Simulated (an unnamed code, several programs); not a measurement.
An ordered 6-atom cell of Al2GaN3 on the zincblende lattice (P3m1), relaxed with r2SCAN in the unnamed code (plane waves, PAW): space group P3m1 (No. 156), trigonal; conventional cell a = 3.120 Å, c = 7.644 Å, 10.74 Å³ an atom. Al is surrounded by 4 N at 1.88–1.90 Å; Al is surrounded by 4 N at 1.89–1.90 Å; Ga is surrounded by 4 N at 1.93–1.96 Å; N is surrounded by 4 Al at 1.89–1.90 Å; N is surrounded by 3 Al at 1.90 Å and 1 Ga at 1.96 Å; N is surrounded by 1 Al at 1.88 Å and 3 Ga at 1.93 Å. The cell was then scaled with its shape and fractional coordinates held, which makes it stiffer than a relaxed compression. (Calculated; spin-unpolarised; the phase may be known or hypothetical.)

```tsv
V (Å³/atom)	E (meV/atom)
10.098	27.59
10.743	0.00
11.065	5.93
11.387	22.59
```

**Question.** Pass a cubic E = c₀ + c₁u + c₂u² + c₃u³, with u = V − 10.823 Å³, through these points.

**Answer.** c₀ = 0.37, c₁ = +9.389, c₂ = 58.241, c₃ = -8.9494 (meV and Å³).

**Question.** Where is the minimum, and what bulk modulus follows?

**Answer.** dE/du = 0 at u = -0.079, so V₀ = 10.74 Å³. B = V₀ d²E/dV² = 10.74 × (2c₂ + 6c₃u) = 10.74 × 120.733 = 1297 meV/Å³, and 1 meV/Å³ is 0.16022 GPa: 208 GPa. A third-order Birch-Murnaghan fit to all five points gives 10.74 Å³ and 206 GPa.

**Question.** Predict the energy and the pressure at the withheld volume, 10.420 Å³.

**Answer.** With u = -0.403: E ≈ 6.63 meV and P = −dE/dV ≈ +6.72 GPa. The run gives 6.55 meV and, from its stress, +6.68 GPa.

Cost: 5 of the runs behind this (r2SCAN single point; inputs of 6 atoms) needed 6.9 to 8.3 s of wall time each (median 7.2 s), on 2 threads of Arm Neoverse V2. Launch command: `dft run input.yaml --threads 2 --pin off --max-ram 3686MiB --backend cpu --events-out ev --progress --plain --runs-dir out`. The hosts were shared with other jobs. The unnamed code was a development build.
